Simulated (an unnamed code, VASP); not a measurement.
**C in VASP and in the unnamed code**

```
CELL_PARAMETERS angstrom
0.00000 3.34701 3.34701
3.34701 0.00000 3.34701
3.34701 3.34701 0.00000
ATOMIC_POSITIONS crystal
C 0.25000 0.25000 0.25000
C 0.88240 0.88240 0.88240
C 0.88240 0.88240 0.35280
C 0.88240 0.35280 0.88240
C 0.35280 0.88240 0.88240
C 0.64720 0.11760 0.11760
C 0.11760 0.11760 0.64720
C 0.11760 0.64720 0.11760
C 0.11760 0.11760 0.11760
C 0.75000 0.75000 0.75000
```

Alike in both runs: functional PBE; k mesh 8 × 8 × 8; occupations gaussian, width 0.02 eV; no spin polarisation.

The unnamed code relaxed the structure, and its values are those at the end. VASP's run is a single point on that final structure, the one shown.

|  | VASP | unnamed code |
| --- | --- | --- |
| version | VASP 6.6.1 | unnamed code |
| potentials or method | VASP PAW PBE potentials, release 64 (C) | scalar-relativistic, plane waves, PAW |
| plane-wave cutoff (eV) | 520 | 420 |
| valence electrons in the cell | 40 | 40 |

The unnamed code gave:

| Quantity | Value |
| --- | --- |
| gap on the k mesh at the Fermi level (eV) | 2.24 |
| least direct gap on the mesh (eV) | 3.48 |
| pressure (GPa) | 0.0 |
| rms of the force components (eV/Å) | 0.008 |

Question: What did VASP give for the same quantities?

Answer: gap on the k mesh at the Fermi level (eV): 2.23; least direct gap on the mesh (eV): 3.47; pressure (GPa): 0.5; rms of the force components (eV/Å): 0.010.

A k mesh can miss the band edges. A hybrid or GW would open this gap; PBE tends to underestimate it.

How long it took:

|  | VASP | unnamed code |
| --- | --- | --- |
| wall time | not given | 6.1 s |
| run on | 1 core | 1 thread |
| processor | Intel Xeon Platinum 8488C (Sapphire Rapids) | Intel Xeon 6975P-C (Granite Rapids) |
| launch command | `mpirun -np 1 vasp_std > vasp.out` | `dft run input.yaml --threads 1 --pin off --max-ram 2560MiB --backend cpu --events-out ev --progress --plain --runs-dir out` |

Each time is that of a single run on a host shared with other jobs, which can slow it. The unnamed code's time covers its whole relaxation, of 3 steps. The unnamed code was a development build.
